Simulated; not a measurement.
# TaS2: response to strain

TaS2 is deformed so: zz strain of -1 %. What stress and forces result, by LAPW, PAW and all-electron datasets made for the crystal?

Method: DFT PBEsol, scalar-relativistic.

## (1) The system as given

The structure is trigonal, space group P-3m1 (No. 164). The conventional cell has a = 3.350 Å, b = 3.350 Å, c = 5.860 Å, α = 90.00°, β = 90.00°, γ = 120.00°. Ta (site symmetry -3m) has 6 S at 2.43 Å in its first shell of neighbours. S (site symmetry 3m) is surrounded by 3 Ta at 2.43 Å.

Coordinates:

```
Ta S
1.0
     3.35000    0.00000    0.00000
    -1.67500    2.90119    0.00000
     0.00000    0.00000    5.86000
Ta S
1 2
Cartesian
  0.0000 0.0000 0.0000
  0.0000 1.9341 1.4650
  1.6750 0.9671 4.3950
```

Atoms are numbered in the order of the input: Ta1, S2, S3.

## (2) After the deformation

Space group P-3m1 before, P-3m1 after.

## (3) LAPW, all electrons

The input, input.yaml:

```yaml
crystal:
  lattice:
    - [3.3500021206, 0.0, 0.0]
    - [-1.6750010603, 2.9011869392, 0.0]
    - [0.0, 0.0, 5.8014]
  atoms:
    - { symbol: Ta, position: [0.0, 0.0, 0.0] }
    - { symbol: S, position: [0.3333333333, 0.6666666667, 0.25] }
    - { symbol: S, position: [0.6666666667, 0.3333333333, 0.75] }
kpoints:
  mp_grid: { grid: [8, 8, 4] }
  band_path:
    path:
      - [0.0, 0.0, 0.0]
      - [0.5, 0.0, 0.0]
      - [0.3333333333, 0.3333333333, 0.0]
      - [0.0, 0.0, 0.0]
      - [0.0, 0.0, 0.5]
      - [0.5, 0.0, 0.5]
      - [0.3333333333, 0.3333333333, 0.5]
      - [0.0, 0.0, 0.5]
      - [0.5, 0.0, 0.5]
    npoints: 5
scf:
  occupations: { method: fermi_dirac, width: 0.02 }
hamiltonian:
  xc: pbesol
  pseudopotentials: { kind: all_electron, lapw: { basis_error: 0.001 } }
output:
  forces: true
  stress: true
  eigenvalues: true
```

Command:

```sh
> dft run input.yaml --threads 1 --pin off --max-ram 4096MiB --backend cpu --events-out ev --progress --plain --runs-dir out
```

## (4) Frozen-core PAW

The input, input.yaml:

```yaml
crystal:
  lattice:
    - [3.3500021206, 0.0, 0.0]
    - [-1.6750010603, 2.9011869392, 0.0]
    - [0.0, 0.0, 5.8014]
  atoms:
    - { symbol: Ta, position: [0.0, 0.0, 0.0] }
    - { symbol: S, position: [0.3333333333, 0.6666666667, 0.25] }
    - { symbol: S, position: [0.6666666667, 0.3333333333, 0.75] }
kpoints:
  mp_grid: { grid: [8, 8, 4] }
scf:
  occupations: { method: fermi_dirac, width: 0.02 }
hamiltonian:
  xc: pbesol
  pseudopotentials: { kind: paw }
output:
  forces: true
  stress: true
  eigenvalues: true
  efg: { contact_densities: true }
  write_density: true
  write_potential: true
  elf: true
  volumetric_format: npy
```

## (5) Datasets made for this crystal

input.yaml, as its differences from that of step 4:

```diff
@@ -15,3 +15,3 @@
   xc: pbesol
-  pseudopotentials: { kind: paw }
+  pseudopotentials: { kind: all_electron, datasets: crystal }
 output:
@@ -21,5 +21 @@
   efg: { contact_densities: true }
-  write_density: true
-  write_potential: true
-  elf: true
-  volumetric_format: npy
```

(Steps that only read results are left out.)

Q: Predict the outcome of this session. Wanted: pressure; largest shear or deviatoric stress.

**Answer**, as computed:

```
                                 quantity                                           value
                                 pressure  LAPW 5.82, PAW 5.86, crystal datasets 5.81 GPa
largest shear or deviatoric stress (LAPW)                                        3.92 GPa
```

The largest part of the stress beyond the pressure is 3.92 GPa in size, in the zz component; the atoms are carried along and not relaxed. No run of the undeformed cell stands beside it, so pressure and stress hold what the given cell had before the change, as far as its symmetry allows. PAW: stress within 0.06 GPa of LAPW, forces within 9 meV/Å. Crystal datasets: stress within 0.01 GPa of LAPW, forces within 1 meV/Å. Spin-orbit coupling is left out, though the cell holds Ta; in elements this heavy it can shift bands and gaps by tenths of an eV.

Time and hardware: 3 timed runs behind this (inputs of 3 atoms) needed 4.1 to 30 s of wall time each, on one thread of Arm Neoverse V2. The hosts were shared with other jobs. The program was a development build.
